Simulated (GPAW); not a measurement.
# CoO (P-6m2) in GPAW: further runs, part 3 of 3

GPAW 26.7.0.

## (5) Relaxation of cell and atoms, PBEsol, collinear spin, ferromagnetic start

run.py reads:

```python
from ase.filters import FrechetCellFilter
from ase.io import read, write
from ase.optimize import BFGS
from gpaw import GPAW, PW, setup_paths

setup_paths.insert(0, '.')

atoms = read('POSCAR')
atoms.set_initial_magnetic_moments([2.0, 0.0])

calc = GPAW(mode=PW(800),
            xc='PBEsol',
            kpts={'size': (8, 8, 7), 'gamma': True},
            occupations={'name': 'fermi-dirac', 'width': 0.05},
            nbands=17,
            convergence={'density': 1e-05, 'forces': 0.0001},
            maxiter=150,
            txt='gpaw.txt')
atoms.calc = calc
opt = BFGS(FrechetCellFilter(atoms), trajectory='relax.traj', logfile='-')
done = opt.run(fmax=0.02, steps=60)
calc.write('gs.gpw')
write('result.traj', atoms)
print('Converged:', done)
print('Cell:', atoms.cell.cellpar().round(4))
print('Volume:', round(atoms.get_volume(), 4))
print(atoms.get_scaled_positions().round(5))
```

POSCAR reads:

```
CoO
1.0
    2.8284514434      0.0000000000      0.0000000000
   -1.4142257217      2.4495108034      0.0000000000
    0.0000000000      0.0000000000      2.7217200000
Co O
1 1
Direct
    0.0000000000      0.0000000000      0.5000000000
    0.6666666667      0.3333333333      0.0000000000
```

Potentials or basis: PAW data sets generated in the run's folder for this functional, pw.

Command:

```console
$ gpaw-setup -f PBEsol Co O
$ OMP_NUM_THREADS=1 python run.py
```

gpaw.txt:

```text
__  _  _
 | _ |_)|_||  |
 |__||  | ||/\| - 26.7.0

Input parameters:
  mode=PW(ecut=800.0),
  convergence={'density': 1e-05, 'forces': 0.0001},
  kpts=MonkhorstPack(size=(8, 8, 7), gamma=True),
  maxiter=150,
  nbands=17,
  occupations=Occupations(name='fermi-dirac', width=0.05),
  xc=XC(name='PBEsol')

Diagonalizing LCAO Hamiltonian
Converting LCAO to pw mode

       Co

           O

Atoms  # Å, Bohr magnetons
|   | symbol |        x |        y |        z |    initial magnetic moments |
|---|--------|----------|----------|----------|-----------------------------|
| 0 |     Co | 0.000000 | 0.000000 | 1.360860 | ( 0.0000,  0.0000,  2.0000) |
| 1 |      O | 1.414226 | 0.816504 | 0.000000 | ( 0.0000,  0.0000,  0.0000) |

Unit cell  # Å
| periodic |         x |        y |        z |  lengths |     angles |
|----------|-----------|----------|----------|----------|------------|
|      yes |  2.828451 | 0.000000 | 0.000000 | 2.828451 |  90.000000 |
|      yes | -1.414226 | 2.449511 | 0.000000 | 2.828451 |  90.000000 |
|      yes |  0.000000 | 0.000000 | 2.721720 | 2.721720 | 120.000000 |
[... 216 lines left out ...]
No gap
No difference between direct/indirect transitions

Stress tensor  # eV/Ang^3
|         x |        y |        z |
|-----------|----------|----------|
|  0.055107 | 0.000000 | 0.000000 |
| -0.000000 | 0.055107 | 0.000000 |
|  0.000000 | 0.000000 | 0.059596 |

Forces  # eV/Ang
|        x |        y |       z |
|----------|----------|---------|
| -0.00000 | -0.00000 | 0.00000 |  # Co   0
| -0.00000 |  0.00000 | 0.00000 |  # O    1

Interpolating wave functions to new cell

       Co

           O

Atoms  # Å, Bohr magnetons
|   | symbol |         x |         y |        z |    initial magnetic moments |
|---|--------|-----------|-----------|----------|-----------------------------|
| 0 |     Co | -0.000000 | -0.000000 | 1.355409 | ( 0.0000,  0.0000,  2.5223) |
| 1 |      O |  1.408987 |  0.813479 | 0.000000 | ( 0.0000,  0.0000,  0.3188) |

Unit cell  # Å
| periodic |         x |         y |        z |  lengths |     angles |
|----------|-----------|-----------|----------|----------|------------|
|      yes |  2.817974 | -0.000000 | 0.000000 | 2.817974 |  90.000000 |
|      yes | -1.408987 |  2.440437 | 0.000000 | 2.817974 |  90.000000 |
|      yes |  0.000000 |  0.000000 | 2.710818 | 2.710818 | 120.000000 |

Number of symmetries: 12
Symmetry operations  # r_c * U_cc + t_c -> r_c
[... 227 lines left out ...]

       Co
[... 232 lines left out ...]
Stress tensor  # eV/Ang^3
|        x |        y |         z |
|----------|----------|-----------|
| 0.001661 | 0.000000 |  0.000000 |
| 0.000000 | 0.001661 |  0.000000 |
| 0.000000 | 0.000000 | -0.011434 |

Forces  # eV/Ang
|        x |       y |       z |
|----------|---------|---------|
| -0.00000 | 0.00000 | 0.00000 |  # Co   0
|  0.00000 | 0.00000 | 0.00000 |  # O    1

Interpolating wave functions to new cell

       Co
[... 166 lines left out ...]
SCF iterations
|iter     | |      energy | eigst |  dens |force |  magmom |
|---------|-|-------------|-------|-------|------|---------|
|iter:   1| |  -15.348292 | -3.01 |       |      |  +2.9997|
|iter:   2| |  -15.348257 | -5.80 | -2.78 |      |  +2.9997|
|iter:   3| |  -15.348168c| -5.11 | -2.83 |      |  +2.9997|
|iter:   4| |  -15.348181c| -6.19 | -3.37 |      |  +2.9997|
|iter:   5| |  -15.348172c| -6.58 | -3.44 |      |  +2.9997|
|iter:   6| |  -15.348173c| -7.45c| -3.78 |      |  +2.9997|
|iter:   7| |  -15.348173c| -8.22c| -4.61 |      |  +2.9997|
|iter:   8| |  -15.348173c| -8.36c| -4.92 |      |  +2.9997|
|iter:   9| |  -15.348173c| -9.22c| -5.65c|      |  +2.9997|
|iter:  10| |  -15.348173c|-10.16c| -6.08c|-16.57c|  +2.9997|

Converged in 10 steps
Energy contributions relative to reference atoms: (reference = -39902.827428)

Energy contributions:
  Kinetic:          25.808909
  Coulomb:         -22.426864
  Zero:              0.126493
  External:          0.000000
  Xc:              -18.844975
  Entropy:          -0.023473
  Spinorbit:         0.000000
  ----------------------------
  Free energy:     -15.359910
  Extrapolated:    -15.348173
[... 36 lines left out ...]
Stress tensor  # eV/Ang^3
|        x |        y |         z |
|----------|----------|-----------|
| 0.003925 | 0.000000 |  0.000000 |
| 0.000000 | 0.003925 |  0.000000 |
| 0.000000 | 0.000000 | -0.007448 |

Forces  # eV/Ang
|       x |        y |       z |
|---------|----------|---------|
| 0.00000 | -0.00000 | 0.00000 |  # Co   0
| 0.00000 |  0.00000 | 0.00000 |  # O    1

Interpolating wave functions to new cell

       Co
[... 227 lines left out ...]
No gap
No difference between direct/indirect transitions

Stress tensor  # eV/Ang^3
|         x |         y |         z |
|-----------|-----------|-----------|
|  0.005130 | -0.000000 |  0.000000 |
| -0.000000 |  0.005130 |  0.000000 |
|  0.000000 |  0.000000 | -0.003163 |

Forces  # eV/Ang
|        x |       y |       z |
|----------|---------|---------|
|  0.00000 | 0.00000 | 0.00000 |  # Co   0
| -0.00000 | 0.00000 | 0.00000 |  # O    1

Interpolating wave functions to new cell

       Co
[... 230 lines left out ...]
Stress tensor  # eV/Ang^3
|        x |        y |         z |
|----------|----------|-----------|
| 0.004407 | 0.000000 |  0.000000 |
| 0.000000 | 0.004407 | -0.000000 |
| 0.000000 | 0.000000 |  0.001413 |

Forces  # eV/Ang
|        x |       y |        z |
|----------|---------|----------|
| -0.00000 | 0.00000 | -0.00000 |  # Co   0
| -0.00000 | 0.00000 | -0.00000 |  # O    1

Interpolating wave functions to new cell

       Co
[... 227 lines left out ...]
No gap
No difference between direct/indirect transitions

Stress tensor  # eV/Ang^3
|        x |         y |         z |
|----------|-----------|-----------|
| 0.001905 |  0.000000 |  0.000000 |
| 0.000000 |  0.001905 | -0.000000 |
| 0.000000 | -0.000000 |  0.001881 |

Forces  # eV/Ang
|       x |        y |       z |
|---------|----------|---------|
| 0.00000 | -0.00000 | 0.00000 |  # Co   0
| 0.00000 | -0.00000 | 0.00000 |  # O    1

# Writing to gs.gpw (mode='')
```

Wall time 2.2 min (1 thread of Arm Neoverse V2, shared host); peak memory 0.24 GiB.

What came out:

```
Free energy                            : -15.3606 eV
Relaxed volume                         : 9.02 Å³/atom
Relaxed cell                           : a = 2.777 Å, b = 2.777 Å, c = 2.700 Å, α = 90.00°, β = 90.00°, γ = 120.00°
Space group after relaxing (to 0.05 Å) : P-6m2 (No. 187)
Energy gained by relaxing              : 11.8 meV/atom
Ionic steps                            : 7
Pressure after relaxing                : -0.3 GPa
Band gap on the k mesh                 : none (metal or under the smearing width)
Net moment                             : 3.00 μB per cell
Site moments                           : Co +2.52; O +0.33 μB
```

The path:
```csv
step,energy change (eV),largest force (eV/Å),pressure (GPa),volume (Å³)
1,0.0000,0.0000,-9.07,18.86
2,-0.0104,0.0000,-6.89,18.64
3,-0.0228,0.0000,0.43,18.01
4,-0.0230,0.0000,-0.02,18.04
5,-0.0232,0.0000,-0.38,18.06
6,-0.0235,0.0000,-0.55,18.06
7,-0.0236,0.0000,-0.30,18.03
```

Final structure:
```yaml
crystal:
  lattice:
    - [2.77734, 0.00000, 0.00000]
    - [-1.38867, 2.40525, 0.00000]
    - [0.00000, 0.00000, 2.69952]
  atoms:
    - { symbol: Co, position: [0.00000, 0.00000, 0.50000] }
    - { symbol: O, position: [0.66667, 0.33333, 0.00000] }
```

Levels at points of the mesh, in eV from the Fermi level:
Spin up:
```csv
k point,band 7,band 8,band 9,band 10,band 11,band 12
"(0.00, 0.00, 0.00)",-2.87,-1.07,-1.07,0.72,14.46,16.36
"(0.50, 0.50, 0.00)",-2.11,-2.07,-0.60,5.49,8.91,14.77
```
Spin down:
```csv
k point,band 4,band 5,band 6,band 7,band 8,band 9
"(0.00, 0.00, 0.00)",-3.40,-2.84,0.12,0.12,0.82,0.82
"(0.50, 0.50, 0.00)",-3.62,-2.46,-0.09,0.25,0.40,1.65
```

Caveat: each step starts from the last one's moments, so a moment once lost doesn't come back; the real-space grid changes only in steps as the cell moves; a cell with one magnetic atom can't hold antiferromagnetic order, which such compounds often take; semilocal functionals often make such compounds metallic where correlation or magnetic order opens a gap, which also shifts bond lengths.

## (6) Overview

| level | potentials or basis | gap on the mesh (eV) | pressure (GPa) | moment (μB) | relaxed volume (Å³/atom) |
| --- | --- | --- | --- | --- | --- |
| PBE+D4 | GPAW PAW data sets (gpaw-data 1.2.1), pw | none | -0.2 | 3.00 | 9.29 |
| LDA | the program's PAW data sets (release 1.2.1) made for this functional, pw | none | -0.2 | 2.98 | 8.69 |
| PBE | GPAW PAW data sets (gpaw-data 1.2.1), pw | none | 0.0 | 3.00 | 9.45 |
| PBEsol | PAW data sets generated in the run's folder for this functional, pw | none | -0.3 | 3.00 | 9.02 |

Alike in all rows: task relaxation of cell and atoms; spin collinear, ferromagnetic start; cell relaxed; k mesh 8 × 8 × 7; cutoff (eV) 800; smearing fermi-dirac 0.05 eV.

Caveats: each step starts from the last one's moments, so a moment once lost doesn't come back; the real-space grid changes only in steps as the cell moves; a cell with one magnetic atom can't hold antiferromagnetic order, which such compounds often take; semilocal functionals often make such compounds metallic where correlation or magnetic order opens a gap, which also shifts bond lengths; pairwise dispersion overbinds metals, which lowers pressure and volume (some runs).

Absolute energies hang on the potentials; compare differences alone.
